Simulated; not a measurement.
The calculation used DFT PBE, scalar-relativistic, plane waves, PAW. All cells share a 420 eV cutoff and Γ-centred k meshes spaced at most about 0.3 Å⁻¹ (about 0.25 or finer for metals, 2π included). No spin polarisation in the final relaxations.

All energies are static (0 K, no zero-point motion). All come from trial cells, and lower structures may exist.

Question: Which of these relaxed structures of SnSbS2 is the lowest in energy?
A.

```
CELL_PARAMETERS angstrom
5.26587 0.00000 0.00000
0.00000 5.26587 0.00000
0.00000 0.00000 3.55556
ATOMIC_POSITIONS crystal
Sn 0.50000 0.50000 0.50000
Sb 0.00000 0.00000 0.00000
S 0.00000 0.50000 0.12349
S 0.50000 0.00000 0.87651
```

B.

```
CELL_PARAMETERS angstrom
4.11290 0.00000 0.00000
0.00000 4.11290 0.00000
0.00000 0.00000 5.82890
ATOMIC_POSITIONS crystal
Sn 0.00000 0.00000 0.50000
Sb 0.50000 0.50000 0.00000
S 0.00000 0.00000 0.00000
S 0.50000 0.50000 0.50000
```

Answer: B. It has Sn and Sb ordered on rock salt sites, space group P4/mmm (No. 123); the next, A, with space group P-4m2 (No. 115), lies 47 meV/atom higher. Counting S or Sb atoms around Sn (for each partner element, those within 1.25 times its shortest distance or 1.15 times the sum of covalent radii, where it is the nearest in units of that sum or under 1.3; a plus sign parts groups by distance over the sum of covalent radii; the shortest distance is added where it exceeds 1.18 times the sum of covalent radii), the lowest has Sn 6 from 2.9 Å and the next has Sn 4+4 from 3.0 Å.

Spin–orbit coupling, which can matter for Sb, is left out. In P4/mmm, P-4m2 an odd number of electrons in the primitive cell allows no gap without spin; a larger cell or a magnetic state could open one. Cells relaxed within their symmetry can be saddle points. Some candidate types were left out of the draw beforehand, so a known form may be missing.

Of two of the runs behind this (PBE cell relaxation; inputs of 4 atoms), the shorter took 91 s of wall time and the longer 3.3 min, on one thread of Arm Neoverse V2. Launch command: `dft run input.yaml --threads 1 --pin off --max-ram 2560MiB --backend cpu --events-out ev --progress --plain --runs-dir out`. The hosts were shared with other jobs. The program was a development build.
